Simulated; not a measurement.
**Notes on YbIn₅Co**

```
CELL_PARAMETERS angstrom
4.34646 0.01091 0.05844
0.01091 4.43375 0.04298
0.09528 0.07007 7.21197
ATOMIC_POSITIONS crystal
Yb 0.99674 0.01752 0.99668
In 0.46885 0.45614 0.02014
In 0.49072 0.00916 0.33519
In 0.99406 0.49046 0.32608
In 0.48303 0.01940 0.67915
In 0.02410 0.51312 0.68748
Co 0.99053 0.96676 0.47961
```

Method: PBE, with U = 3.43 eV and J = 1.0 eV on Co d, U = 6.03 eV and J = 0.61 eV on Yb f (all-electron-ortho-atomic projectors), no spin polarisation; PAW, plane waves to 420 eV, 4×4×3 (shifted by 0, 0.5, 0 steps) mesh, fermi-dirac occupations (width 0.1 eV), atoms fixed.

- Stress: The pressure is 18.1 GPa (compression positive), so with the atoms held at these fractions the cell would first expand; the forces are large, so a full relaxation may end otherwise. The principal stresses 14.3, 17.0, 23.1 GPa differ, so its shape would change too.
- At the Fermi level: It is a metal, with about 2.7 states/eV a cell as the mean within 0.25 eV of the Fermi level, mostly In p (43 %), Co d (27 %) and Yb d (18 %).
- Forces: The largest is on In3: 4.18 eV/Å, components (0.47, -0.55, -4.11). It makes 120° with the line to a nearest neighbour, Co7 at 2.39 Å.
- Charges: Bader charges in e: Yb +1.06, In -0.43 to +0.06, Co -0.62. In the mean Yb gives up most and Co takes most.

Origin: a strained cell with displaced atoms, so it need not be a known compound. Caveats: no spin polarisation, so a magnetic state may lie lower; the k mesh is coarse if the cell is a metal; atoms or cell far from equilibrium.

Run time: the run behind this (7 atoms in its input) needed 2.2 min (wall time) on one thread (processor not recorded). The program was a development build.
